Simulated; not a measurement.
## AsP: from a first guess to the relaxed wurtzite type

First guess:

```yaml
crystal:
  lattice:
    - [3.82205, 0.00000, 0.00000]
    - [-1.91102, 3.30999, 0.00000]
    - [0.00000, 0.00000, 6.22994]
  atoms:
    - { symbol: As, position: [0.33333, 0.66667, 0.00000] }
    - { symbol: As, position: [0.66667, 0.33333, 0.50000] }
    - { symbol: P, position: [0.33333, 0.66667, 0.37600] }
    - { symbol: P, position: [0.66667, 0.33333, 0.87600] }
```

Level of theory: DFT, PBE, PAW with the program's default frozen-core files, scalar-relativistic.

Cell and atoms relax within the symmetry of the start on a 12×12×7 k mesh with 0.05 eV Fermi–Dirac smearing.

The start is built from a prototype, known or not as a phase of this compound; the cutoff is 420 eV.

**Question.** What is the pressure of the first guess?

**Answer.** 18.79 GPa.

**Question.** What does it relax to?

**Answer.** a = 4.442 Å, b = 4.442 Å, c = 5.460 Å, α = 90.00°, β = 90.00°, γ = 120.00° (conventional cell), 23.33 Å³ per atom:
Space group P6_3mc (No. 186). a = 4.442 Å, b = 4.442 Å, c = 5.460 Å, α = 90.00°, β = 90.00°, γ = 120.00°
```csv
atom,site,symmetry,x,y,z
As,2b,3m.,0.3333,0.6667,0.9718
P,2b,3m.,0.3333,0.6667,0.4042
```

**Question.** How much energy does the relaxation release?

**Answer.** 411 meV/atom.

Time and hardware: the run behind this (4 atoms in its input) needed 3.5 min of wall time on one thread (processor not recorded). The program was a development build.
